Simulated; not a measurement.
# Al and B on the sites of zinc blende: ordering energies of Al3BAs4

Level of theory: DFT PBE, scalar-relativistic, plane waves, PAW. Settings: cutoff 420 eV, Γ-centred meshes spaced at most about 0.3 Å⁻¹ (2π included), Gaussian smearing. No spin polarisation.

These are static total energies at zero pressure. Each row is a relaxed arrangement of Al and B on shared sites of the zinc blende type. The column n gives the unlike atoms among the 12 nearest shared sites, averaged over those sites; energies count from the lowest row.

```csv
row,space group,source,atoms,n (of 12),V (Å³/atom),gap on mesh (eV),ΔE (meV/atom)
1,P-4m2 (No. 115),invented,8,4.00,20.98,0.89,57.7
2,Pmm2 (No. 25),invented,8,5.00,20.90,0.87,?
3,I-42m (No. 121),invented,8,6.00,20.80,1.08,0.0
4,P-43m (No. 215),invented,8,6.00,20.90,0.54,41.4
```

The cell of row 2:

```cif
data_structure
_symmetry_space_group_name_H-M 'P 1'
_symmetry_Int_Tables_number 1
_cell_length_a 3.8600
_cell_length_b 7.7969
_cell_length_c 5.5556
_cell_angle_alpha 90.000
_cell_angle_beta 90.000
_cell_angle_gamma 90.000
_cell_volume 167.20
loop_
_atom_site_label
_atom_site_type_symbol
_atom_site_fract_x
_atom_site_fract_y
_atom_site_fract_z
_atom_site_occupancy
Al1 Al 0.00000 0.00000 0.99615 1
Al2 Al 0.50000 0.73156 0.50150 1
Al3 Al 0.50000 0.26844 0.50150 1
B1 B 0.00000 0.50000 0.01076 1
As1 As 0.00000 0.27735 0.22938 1
As2 As 0.00000 0.72265 0.22938 1
As3 As 0.50000 0.00000 0.72760 1
As4 As 0.50000 0.50000 0.80373 1
```

Question: Estimate the missing energy, and say where the row ranks.

Answer: 26.8 meV/atom, above row 3 and below row 4. The count n alone doesn't order these rows. Rows 3 and 4 share n and still differ by 41.4 meV/atom, so farther pairs, strain or a change of electronic state count too. Row 2: Al on a site of symmetry mm2 is surrounded by 4 As at 2.44–2.52 Å; around Al on a site of symmetry m lie 4 As at 2.44–2.47 Å; B has 2 As at 2.12 Å and 2 As at 2.25 Å; As on a site of symmetry m is surrounded by 1 B at 2.12 Å and 3 Al at 2.45–2.52 Å; 2 more sites not described.

Kohn–Sham gaps at this level usually fall short of measured ones. The one arrangement computed on the wurtzite type lies 82 meV/atom higher than the lowest row. Only small cells were tried; in real samples the shared sites are often disordered. Some types were kept out of the candidates beforehand, so the set may lack a known form.

Timing: 5 of the runs behind this (PBE cell relaxation; inputs of 8 atoms) took 82 s to 5.1 min of wall time each (median 2.5 min), on one thread of Arm Neoverse V1. Launch command: `dft run input.yaml --threads 1 --pin off --max-ram 2560MiB --backend cpu --events-out ev --progress --plain --runs-dir out`. The hosts were shared, so the times are rough. The program was a development build.
